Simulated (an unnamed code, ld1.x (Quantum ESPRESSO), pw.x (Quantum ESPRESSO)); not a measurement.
## From atom to crystal: TM potential for Mn (Z = 25)

ld1.x (Quantum ESPRESSO) 7.5 input, shortened:

```
&input
   title='Mn', zed=25., rel=1, dft='PBESOL', iswitch=3,
   config='[Ar] 3d5 4s2 4p0'
 /
 &inputp
   pseudotype=2, tm=.true., lloc=-2, rcloc=1.40,
   nlcc=.false.
 /
3
4S  1  0   2.00   0.00  2.05  2.05  0.0
4P  2  1   0.00   0.00  3.75  3.75  0.0
3D  3  2   5.00   0.00  1.65  1.65  0.0
 &test
   configts(1)='3d5 4s2 4p0'
 /
```

Atomic tests: cutoffs needed: 90 Ry and 140 Ry (the cutoffs (Ry, on a coarse ladder) from which the occupation-weighted sum of valence levels, in a spherical-Bessel basis at the reference potential, stays within 10 and 1 mRy of its value at 400 Ry); ghost test: no extra level below or beside the all-electron valence levels (s, p, d, f tested) (spherical-Bessel basis up to 400 Ry, 20 bohr box); configuration tests: 2 of 7 tests not solved or not reliable.

Crystal test: bcc Mn in pw.x 7.5, no spin, 17³ k-points, Fermi–Dirac smearing 0.01 Ry, cutoffs 170/680 Ry. The reference is all-electron LAPW (unnamed code) with the same functional, mesh and smearing; V0 and B0 come from Birch–Murnaghan fits to the pressures at five volumes. Errors are pseudo minus all-electron; Δ is the rms difference of the E(V) curves that follow from these fits, minima aligned, over ±6 % about the mean V0. Mesh and smearing are coarse, so the numbers serve the comparison and aren't converged zero-temperature values; the lattice is a test structure that the element need not adopt. Spin polarisation and strong correlation are left out, which matters for this element.

All-electron: a0 = 2.752 Å (V0 = 10.43 Å³/atom), B0 = 302.1 GPa.

Problem. How far does the potential miss the all-electron equation of state?

Solution. mean pressure error (GPa): +2.67; a0 (Å): 2.761; a0 error (%): +0.30; B0 error (%): -3.4; Δ (meV/atom): 6.1. The largest radius (3.75 bohr) exceeds half the bond length (2.25 bohr), so the spheres overlap, which is one possible source of error among others. Atomic configuration tests: 2 of 7 tests not solved or not reliable. The logarithmic derivative shows an extra or strongly shifted pseudo pole above the reference energy (s near 0.08 Ry).

| V (Å³/atom) | P all-electron (GPa) | P pseudo (GPa) |
| --- | --- | --- |
| 9.888 | 18.00 | 20.69 |
| 10.148 | 8.65 | 11.37 |
| 10.408 | 0.50 | 3.20 |
| 10.668 | -6.62 | -3.96 |
| 10.928 | -12.82 | -10.23 |

Problem. At the middle volume, how do free energy and pressure move when the wave cutoff is lowered (ecutrho kept at four times it)?

Solution.

```tsv
cutoff (Ry)	shift of F (meV/atom)	shift of P (GPa)
76	+436.3	-52.07
102	+13.7	-0.16
136	+8.2	-0.14
```

Input at the middle volume:

```
&control
  calculation='scf', prefix='x', pseudo_dir='./', outdir='./tmp', tstress=.true., disk_io='none'
/
&system
  ibrav=0, nat=1, ntyp=1, ecutwfc=170, ecutrho=680, nbnd=11,
  occupations='smearing', smearing='fd', degauss=0.01
/
&electrons
  conv_thr=1e-09, mixing_beta=0.4, electron_maxstep=70
/
ATOMIC_SPECIES
Mn 1.0 Mn.UPF
CELL_PARAMETERS angstrom
  -1.37542136 1.37542136 1.37542136
  1.37542136 -1.37542136 1.37542136
  1.37542136 1.37542136 -1.37542136
ATOMIC_POSITIONS crystal
Mn 0.0000 0.0000 0.0000
K_POINTS automatic
17 17 17 0 0 0
```

```bash
pw.x < Mn.scf.in > Mn.scf.out
```

Lines of the output:

```
Message from routine setup:
     using ibrav=0 with symmetry is DISCOURAGED, use correct ibrav instead
     lattice parameter (alat)  =       4.5019  a.u.
     unit-cell volume          =      70.2367 (a.u.)^3
     number of electrons       =         7.00
     number of Kohn-Sham states=           11
     kinetic-energy cutoff     =     170.0000  Ry
     charge density cutoff     =     680.0000  Ry
     scf convergence threshold =      1.0E-09
     Exchange-correlation= PBESOL
     number of k points=   165  Fermi-Dirac smearing, width (Ry)=  0.0100
     iteration #  1     ecut=   170.00 Ry     beta= 0.40
     total energy              =     -29.24510980 Ry
     estimated scf accuracy    <       0.08636994 Ry
     iteration #  2     ecut=   170.00 Ry     beta= 0.40
     total energy              =     -29.26201172 Ry
     estimated scf accuracy    <       0.00256839 Ry
     iteration #  3     ecut=   170.00 Ry     beta= 0.40
     negative rho (up, down):  6.689E-07 0.000E+00
     total energy              =     -29.26300405 Ry
     estimated scf accuracy    <       0.00113468 Ry
     iteration #  4     ecut=   170.00 Ry     beta= 0.40
     negative rho (up, down):  3.836E-07 0.000E+00
     total energy              =     -29.26344532 Ry
     estimated scf accuracy    <       0.00001253 Ry
     iteration #  5     ecut=   170.00 Ry     beta= 0.40
     total energy              =     -29.26345471 Ry
     estimated scf accuracy    <       0.00000120 Ry
     iteration #  6     ecut=   170.00 Ry     beta= 0.40
     total energy              =     -29.26345525 Ry
     estimated scf accuracy    <       0.00000006 Ry
     iteration #  7     ecut=   170.00 Ry     beta= 0.40
     total energy              =     -29.26345532 Ry
     estimated scf accuracy    <          2.5E-09 Ry
     iteration #  8     ecut=   170.00 Ry     beta= 0.40
     the Fermi energy is    15.2819 ev
!    total energy              =     -29.26345532 Ry
     estimated scf accuracy    <          5.5E-10 Ry
     smearing contrib. (-TS)   =      -0.00807989 Ry
     The total energy is F=E-TS. E is the sum of the following terms:
     one-electron contribution =       8.34331448 Ry
     hartree contribution      =       3.38755232 Ry
     xc contribution           =      -6.68251042 Ry
     ewald contribution        =     -34.30373181 Ry
     convergence has been achieved in   8 iterations
          total   stress  (Ry/bohr**3)                   (kbar)     P=       32.03
     Message from routine punch:
     Nothing written, as per user request (disk_io='none')
```

The run at the middle volume (165 k-points, 8 iterations) took about 53 s on one core of a shared host (Neoverse-V1, 32 threads, 247 GiB, load 19).
